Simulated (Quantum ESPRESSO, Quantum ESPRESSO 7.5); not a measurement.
# graphene, layer by layer

Aim: screening, gap and ionisation potential of graphene against the number of layers.

Main program and level: Quantum ESPRESSO 7.5; plane-wave DFT, PBE, GBRV ultrasoft pseudopotentials (geometry by pw.x at PBE-D3(BJ), GBRV ultrasoft).

**1. Set-up**

The cell holds 2 atoms: 2 C. Its edges and angles: a = 2.467 Å, b = 2.467 Å, c = 17.000 Å, α = 90.0°, β = 90.0°, γ = 120.0°. It derives from C. Vacuum lies along c.

**2. Variable-cell relaxation, 1 layer**

Cell and atoms are relaxed with a D3(BJ) correction; only the in-plane cell moves (cell_dofree = 2Dxy), and the cutoff is raised for the stress.

File n1.relax.in:

```
&control
  prefix = 'n1.relax'
  outdir = './out'
  pseudo_dir = './pseudo'
  nstep = 50
  forc_conv_thr = 0.0004
  calculation = 'vc-relax'
  etot_conv_thr = 1e-06
/
&system
  ibrav = 0
  nat = 2
  ntyp = 1
  ecutwfc = 50
  ecutrho = 250
  vdw_corr = 'grimme-d3'
  dftd3_version = 4
  occupations = 'smearing'
  smearing = 'fd'
  degauss = 0.004
/
&electrons
  conv_thr = 1e-09
  mixing_beta = 0.4
  electron_maxstep = 120
  mixing_mode = 'plain'
/
&ions
/
&cell
  cell_dofree = '2Dxy'
  press_conv_thr = 0.3
/
ATOMIC_SPECIES
  C   12.0110  c_pbe_v1.2.uspp.F.UPF
CELL_PARAMETERS angstrom
  2.46700000000000 0.00000000000000 0.00000000000000
  -1.23350000000000 2.13648467113621 0.00000000000000
  0.00000000000000 0.00000000000000 17.00000000000000
ATOMIC_POSITIONS crystal
  C   0.666666666667 0.333333333333 0.500000000000
  C   0.333333333333 0.666666666667 0.500000000000
K_POINTS automatic
  12 12 1 0 0 0
```

On the command line:

```bash
> OMP_NUM_THREADS=1 mpirun -n 2 pw.x -nk 2 -in n1.relax.in > n1.relax.out
```

The log of the run:

```text
Program PWSCF v.7.5 starts
[citation notice left out]

     Parallel version (MPI & OpenMP), running on       2 processor cores
     Number of MPI processes:                 2
     Threads/MPI process:                     1

     MPI processes distributed on     1 nodes
[...]
Current dimensions of program PWSCF are:
     Max number of different atomic species (ntypx) = 10
     Max number of k-points (npk) =  40000
     Max angular momentum in pseudopotentials (lmaxx) =  4
     Message from routine setup:
     using ibrav=0 with symmetry is DISCOURAGED, use correct ibrav instead

     K-points division:     npool     =       2
     Subspace diagonalization in iterative solution of the eigenvalue problem:
     a serial algorithm will be used

     G-vector sticks info
     --------------------
     sticks:   dense  smooth     PW     G-vecs:    dense   smooth      PW
     Sum         379     301     91                40367    29005    5115

     Using Slab Decomposition

     bravais-lattice index     =            0
     lattice parameter (alat)  =       4.6620  a.u.
     unit-cell volume          =     604.6645 (a.u.)^3
     number of atoms/cell      =            2
     number of atomic types    =            1
     number of electrons       =         8.00
     number of Kohn-Sham states=            8
     kinetic-energy cutoff     =      50.0000  Ry
     charge density cutoff     =     250.0000  Ry
     scf convergence threshold =      1.0E-09
     mixing beta               =       0.4000
     number of iterations used =            8  plain     mixing
     energy convergence thresh.=      1.0E-06
     force convergence thresh. =      4.0E-04
     press convergence thresh. =      3.0E-01
     Exchange-correlation= SLA  PW   PBE  PBE
                           (   1   4   3   4   0   0   0)
     nstep                     =           50

     celldm(1)=   4.661954  celldm(2)=   0.000000  celldm(3)=   0.000000
     celldm(4)=   0.000000  celldm(5)=   0.000000  celldm(6)=   0.000000

     crystal axes: (cart. coord. in units of alat)
               a(1) = (   1.000000   0.000000   0.000000 )
               a(2) = (  -0.500000   0.866025   0.000000 )
               a(3) = (   0.000000   0.000000   6.890961 )

     reciprocal axes: (cart. coord. in units 2 pi/alat)
               b(1) = (  1.000000  0.577350 -0.000000 )
               b(2) = (  0.000000  1.154701  0.000000 )
               b(3) = (  0.000000 -0.000000  0.145118 )

     PseudoPot. # 1 for C  read from file:
     ./pseudo/c_pbe_v1.2.uspp.F.UPF
     Pseudo is Ultrasoft + core correction, Zval =  4.0
     Generated by new atomic code, or converted to UPF format
     Using radial grid of  721 points,  4 beta functions with:
                l(1) =   0
                l(2) =   0
                l(3) =   1
                l(4) =   1
     Q(r) pseudized with  8 coefficients,  rinner =    1.100   1.100   1.100

     atomic species   valence    mass     pseudopotential
     C                 4.00    12.01100     C ( 1.00)

     24 Sym. Ops., with inversion, found

   Cartesian axes

     site n.     atom                  positions (alat units)
         1        C      tau(   1) = (   0.5000000   0.2886751   3.4454803  )
         2        C      tau(   2) = (  -0.0000000   0.5773503   3.4454803  )

     --------------------------------------------
     DFT-D3 Dispersion Correction (3-body terms):
     --------------------------------------------
       Reference C6 values for interpolation:

         atom   Coordination number   C6
         C          0.000            98.23
         C          0.987            86.49
         C          1.998            58.72
         C          2.999            51.56
         C          3.984            36.41

       Values used:

         atom   Coordination number  R0_AB[au]  C6      C8
         C          3.304            2.750     48.48   1402.26
         C          3.304            2.750     48.48   1402.26

         Molecular C6 ( Ry / a.u.^6 ) =       193.94

     number of k points=    19  Fermi-Dirac smearing, width (Ry)=  0.0040
                       cart. coord. in units 2pi/alat
        k(    1) = (   0.0000000   0.0000000   0.0000000), wk =   0.0138889
        k(    2) = (   0.0000000   0.0962250   0.0000000), wk =   0.0833333
        k(    3) = (   0.0000000   0.1924501   0.0000000), wk =   0.0833333
        k(    4) = (   0.0000000   0.2886751   0.0000000), wk =   0.0833333
        k(    5) = (   0.0000000   0.3849002   0.0000000), wk =   0.0833333
        k(    6) = (   0.0000000   0.4811252   0.0000000), wk =   0.0833333
        k(    7) = (   0.0000000  -0.5773503   0.0000000), wk =   0.0416667
        k(    8) = (   0.0833333   0.1443376   0.0000000), wk =   0.0833333
        k(    9) = (   0.0833333   0.2405626   0.0000000), wk =   0.1666667
        k(   10) = (   0.0833333   0.3367877   0.0000000), wk =   0.1666667
[...]
k(   19) = (   0.3333333   0.5773503   0.0000000), wk =   0.0277778

     Dense  grid:    40367 G-vectors     FFT dimensions: (  24,  24, 162)

     Smooth grid:    29005 G-vectors     FFT dimensions: (  24,  24, 150)

     Estimated max dynamical RAM per process >      45.11 MB

     Estimated total dynamical RAM >      80.37 MB

     Initial potential from superposition of free atoms

     starting charge       7.9999, renormalised to       8.0000

     negative rho (up, down):  1.599E-04 0.000E+00
     Starting wfcs are    8 randomized atomic wfcs

     total cpu time spent up to now is        0.5 secs

     per-process dynamical memory:    32.5 Mb

     Self-consistent Calculation

     iteration #  1     ecut=    50.00 Ry     beta= 0.40
     Davidson diagonalization with overlap
     ethr =  1.00E-02,  avg # of iterations =  6.1

     negative rho (up, down):  8.676E-05 0.000E+00

     total cpu time spent up to now is        1.2 secs

     total energy              =     -23.00097202 Ry
     estimated scf accuracy    <       0.19502024 Ry

     iteration #  2     ecut=    50.00 Ry     beta= 0.40
[...]
negative rho (up, down):  9.872E-05 0.000E+00

[...]
total energy              =     -22.98787147 Ry
     estimated scf accuracy    <       0.03924542 Ry

     iteration #  3     ecut=    50.00 Ry     beta= 0.40
[...]
negative rho (up, down):  9.228E-05 0.000E+00

[...]
total energy              =     -22.99440383 Ry
     estimated scf accuracy    <       0.00091899 Ry

[...]
number of bfgs steps    =   1

     enthalpy           old  =     -22.9944791297 Ry
     enthalpy           new  =     -22.9944814861 Ry

     CASE: enthalpy          _new < enthalpy          _old

     new trust radius        =       0.0013449233 bohr
     new conv_thr            =            1.0E-11 Ry

     new unit-cell volume =    604.03327 a.u.^3 (    89.50850 Ang^3 )
     density =      0.44565 g/cm^3

CELL_PARAMETERS (angstrom)
   2.465712029   0.000000000   0.000000000
  -1.232856015   2.135369256   0.000000000
   0.000000000   0.000000000  17.000000000

ATOMIC_POSITIONS (crystal)
C                0.6666666667        0.3333333333        0.5000000000
C                0.3333333333        0.6666666667        0.5000000000

[...]
NEW-OLD atomic charge density approx. for the potential
     New effective cutoffs (rho, wfc):  250.06   50.04

     negative rho (up, down):  1.457E-05 0.000E+00

     total cpu time spent up to now is        7.6 secs

     per-process dynamical memory:    47.0 Mb

     Self-consistent Calculation

     iteration #  1     ecut=    50.00 Ry     beta= 0.40
     Davidson diagonalization with overlap
     ethr =  1.00E-06,  avg # of iterations =  2.0

     Threshold (ethr) on eigenvalues was too large:
     Diagonalizing with lowered threshold

     Davidson diagonalization with overlap
     ethr =  2.39E-09,  avg # of iterations =  1.2

     negative rho (up, down):  1.429E-05 0.000E+00

     total cpu time spent up to now is        8.5 secs

     total energy              =     -22.99448260 Ry
     estimated scf accuracy    <       0.00000019 Ry

[...]
iteration #  5     ecut=    50.00 Ry     beta= 0.40
[...]
negative rho (up, down):  1.388E-05 0.000E+00

[...]
End of self-consistent calculation

[...]
the Fermi energy is    -2.0265 ev

!    total energy              =     -22.99448260 Ry
     estimated scf accuracy    <          7.9E-13 Ry
     smearing contrib. (-TS)   =      -0.00015403 Ry
     internal energy E=F+TS    =     -22.99432857 Ry

     The total energy is F=E-TS. E is the sum of the following terms:
     one-electron contribution =    -184.01693379 Ry
     hartree contribution      =      93.32038826 Ry
     xc contribution           =      -7.26677155 Ry
     ewald contribution        =      74.98217938 Ry
     DFT-D3 Dispersion         =      -0.01319087 Ry

     convergence has been achieved in   5 iterations

     negative rho (up, down):  1.388E-05 0.000E+00

     Forces acting on atoms (cartesian axes, Ry/au):

     atom    1 type  1   force =     0.00000000    0.00000000    0.00000000
     atom    2 type  1   force =     0.00000000    0.00000000    0.00000000

     Total force =     0.000000     Total SCF correction =     0.000000

     Computing stress (Cartesian axis) and pressure

     negative rho (up, down):  1.388E-05 0.000E+00
          total   stress  (Ry/bohr**3)                   (kbar)     P=       -0.14
  -0.00000105   0.00000000  -0.00000000           -0.15        0.00       -0.00
   0.00000000  -0.00000105   0.00000000            0.00       -0.15        0.00
   0.00000000   0.00000000  -0.00000075            0.00        0.00       -0.11

     Energy error            =      1.1E-06 Ry
     Gradient error          =      0.0E+00 Ry/Bohr
     Cell gradient error     =      1.5E-01 kbar

     number of scf cycles    =   3
     number of bfgs steps    =   2

     enthalpy           old  =     -22.9944814861 Ry
     enthalpy           new  =     -22.9944826030 Ry

     CASE: enthalpy          _new < enthalpy          _old

     new trust radius        =       0.0002999817 bohr
     new conv_thr            =            1.0E-11 Ry

     new unit-cell volume =    603.95955 a.u.^3 (    89.49757 Ang^3 )
     density =      0.44570 g/cm^3

CELL_PARAMETERS (angstrom)
   2.465561550   0.000000000   0.000000000
  -1.232780775   2.135238937   0.000000000
   0.000000000   0.000000000  17.000000000

ATOMIC_POSITIONS (crystal)
C                0.6666666667        0.3333333333        0.5000000000
C                0.3333333333        0.6666666667        0.5000000000

[...]
NEW-OLD atomic charge density approx. for the potential
     New effective cutoffs (rho, wfc):  250.09   50.05

     negative rho (up, down):  1.395E-05 0.000E+00

     total cpu time spent up to now is       10.6 secs

     per-process dynamical memory:    47.0 Mb

[...]
!    total energy              =     -22.99448264 Ry
[...]
Total force =     0.000000     Total SCF correction =     0.000000
[...]
Self-consistent Calculation

     iteration #  1     ecut=    50.00 Ry     beta= 0.40
     Davidson diagonalization with overlap
     c_bands:  2 eigenvalues not converged
     ethr =  1.00E-06,  avg # of iterations = 18.4

     negative rho (up, down):  8.840E-05 0.000E+00

     total cpu time spent up to now is       14.9 secs

     total energy              =     -22.99866225 Ry
     estimated scf accuracy    <       0.20256582 Ry

[...]
iteration # 10     ecut=    50.00 Ry     beta= 0.40
[...]
negative rho (up, down):  1.413E-05 0.000E+00

[...]
End of self-consistent calculation

          k = 0.0000 0.0000 0.0000 (  3589 PWs)   bands (ev):

   -21.5271  -9.6430  -5.0709  -5.0709   1.2373   2.0596   2.3940   3.7940

          k =-0.0000 0.0963 0.0000 (  3601 PWs)   bands (ev):

   -21.3632  -9.4471  -5.7208  -5.4095   1.4602   2.2850   2.6217   4.0189

          k =-0.0000 0.1926 0.0000 (  3625 PWs)   bands (ev):

   -20.8735  -8.8649  -7.3565  -6.2022   2.1289   2.9598   3.3049   4.6916

          k =-0.0000 0.2888 0.0000 (  3611 PWs)   bands (ev):

   -20.0636  -9.4526  -7.9155  -7.0819   3.2412   4.0672   4.4429   5.2110

          k =-0.0000 0.3851 0.0000 (  3617 PWs)   bands (ev):

   -18.9458 -11.6536  -7.8151  -6.6492   2.8813   4.7846   5.6720   5.7028

          k =-0.0000 0.4814 0.0000 (  3627 PWs)   bands (ev):

   -17.5511 -13.7517  -8.2879  -5.2289   0.7501   5.4505   6.7954   7.6654

[...]
the Fermi energy is    -2.0258 ev

!    total energy              =     -22.99448229 Ry
     estimated scf accuracy    <          9.0E-13 Ry
     smearing contrib. (-TS)   =      -0.00015403 Ry
     internal energy E=F+TS    =     -22.99432825 Ry

     The total energy is F=E-TS. E is the sum of the following terms:
     one-electron contribution =    -184.03987997 Ry
     hartree contribution      =      93.33203520 Ry
     xc contribution           =      -7.26703719 Ry
     ewald contribution        =      74.99374498 Ry
     DFT-D3 Dispersion         =      -0.01319127 Ry

     convergence has been achieved in  10 iterations

     negative rho (up, down):  1.413E-05 0.000E+00

     Forces acting on atoms (cartesian axes, Ry/au):

     atom    1 type  1   force =     0.00000000   -0.00000000    0.00000000
     atom    2 type  1   force =    -0.00000000    0.00000000    0.00000000

     Total force =     0.000000     Total SCF correction =     0.000000

     Computing stress (Cartesian axis) and pressure

     negative rho (up, down):  1.413E-05 0.000E+00
          total   stress  (Ry/bohr**3)                   (kbar)     P=       -0.04
  -0.00000001   0.00000000   0.00000000           -0.00        0.00        0.00
   0.00000000  -0.00000001   0.00000000            0.00       -0.00        0.00
   0.00000000   0.00000000  -0.00000075            0.00        0.00       -0.11

[...]
=------------------------------------------------------------------------------=
   JOB DONE.
=------------------------------------------------------------------------------=
```

It took 20 s on 2 MPI ranks of Arm Neoverse V1, shared host; peak memory 0.18 GiB; 40 s of CPU time.

Little changed from the start: no atom moved by 0.005 Å and no cell edge by 0.1 %.

 The last row is no step: it is a fresh SCF in the final cell with a new plane-wave basis, +0 meV from the row before.

Read from the output:

| Property | Result |
| --- | --- |
| free energy | -312.8559 eV |
| energy at zero smearing | -312.8548 eV |
| Fermi energy | -2.026 eV |

(Continued in part 2 of 6.)

[Logs are printed without paths, hosts, clocks, repeated set-up lines and the standing remarks that a program may print on its own settings, such as how far it seeks lower states.]

[Hosts, paths, dates, database ids (printed as entryN), source tags and the programs' standing remarks are cut or masked in the printed files.]

[Maps of the electrostatic potential energy from the unnamed code leave out the sawtooth potential of an applied field or a dipole correction, so their vacuum need not be flat; planar profiles and work functions include it.]
